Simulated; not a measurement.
All numbers below come from an electronic-structure code, DFT PBE, scalar-relativistic, plane waves, PAW. Several structures of BaZr2O3 were relaxed, and the powder pattern of one of them was computed from 10° to 70° in 2θ (λ = 1.5406 Å; lines under 1 % are left out).

Cu Kα1 powder pattern (kinematic, no thermal factors).
2θ (°) (relative intensity): 13.95 (4), 22.78 (12), 28.11 (20), 30.34 (100), 30.83 (63), 33.98 (2), 41.84 (2), 42.20 (30), 42.73 (4), 44.16 (34), 50.25 (3), 53.17 (13), 53.61 (4), 54.52 (38), 55.38 (26), 63.12 (5), 64.22 (11)

**Question.** Which structure gives it?
A.

```cif
data_structure
_symmetry_space_group_name_H-M 'Cmcm'
_symmetry_Int_Tables_number 63
_cell_length_a 4.2965
_cell_length_b 12.4507
_cell_length_c 8.0152
_cell_angle_alpha 90.000
_cell_angle_beta 90.000
_cell_angle_gamma 90.000
_cell_volume 428.77
loop_
_atom_site_label
_atom_site_type_symbol
_atom_site_symmetry_multiplicity
_atom_site_Wyckoff_symbol
_atom_site_fract_x
_atom_site_fract_y
_atom_site_fract_z
_atom_site_occupancy
Ba1 Ba 4 c 0.50000 0.02256 0.25000 1
Zr1 Zr 8 f 0.50000 0.33503 0.04991 1
O1 O 8 f 0.00000 0.33240 0.03070 1
O2 O 4 a 0.00000 0.00000 0.00000 1
```

B.

```cif
data_structure
_symmetry_space_group_name_H-M 'P-3m1'
_symmetry_Int_Tables_number 164
_cell_length_a 3.3859
_cell_length_b 3.3859
_cell_length_c 8.7048
_cell_angle_alpha 90.000
_cell_angle_beta 90.000
_cell_angle_gamma 120.000
_cell_volume 86.42
loop_
_atom_site_label
_atom_site_type_symbol
_atom_site_symmetry_multiplicity
_atom_site_Wyckoff_symbol
_atom_site_fract_x
_atom_site_fract_y
_atom_site_fract_z
_atom_site_occupancy
Ba1 Ba 1 a 0.00000 0.00000 0.00000 1
Zr1 Zr 2 d 0.33333 0.66667 0.35977 1
O1 O 1 b 0.00000 0.00000 0.50000 1
O2 O 2 d 0.66667 0.33333 0.22676 1
```

C.

```cif
data_structure
_symmetry_space_group_name_H-M 'I4mm'
_symmetry_Int_Tables_number 107
_cell_length_a 4.0988
_cell_length_b 4.0988
_cell_length_c 12.6874
_cell_angle_alpha 90.000
_cell_angle_beta 90.000
_cell_angle_gamma 90.000
_cell_volume 213.15
loop_
_atom_site_label
_atom_site_type_symbol
_atom_site_symmetry_multiplicity
_atom_site_Wyckoff_symbol
_atom_site_fract_x
_atom_site_fract_y
_atom_site_fract_z
_atom_site_occupancy
Ba1 Ba 2 a 0.00000 0.00000 0.01054 1
Zr1 Zr 2 a 0.50000 0.50000 0.21630 1
Zr2 Zr 2 a 0.00000 0.00000 0.30568 1
O1 O 2 a 0.00000 0.00000 0.45920 1
O2 O 4 b 0.50000 0.00000 0.18664 1
```

**Answer.** C. Its strongest line, at 2θ = 30.34°, has d = λ/(2 sin θ) = 2.943 Å and is the (1 0 3) reflection of the conventional I4mm cell with a = 4.099 Å, c = 12.687 Å. The others have their strongest lines at 31.3° (A); 36.9° (B).

The cells needn't be stable.
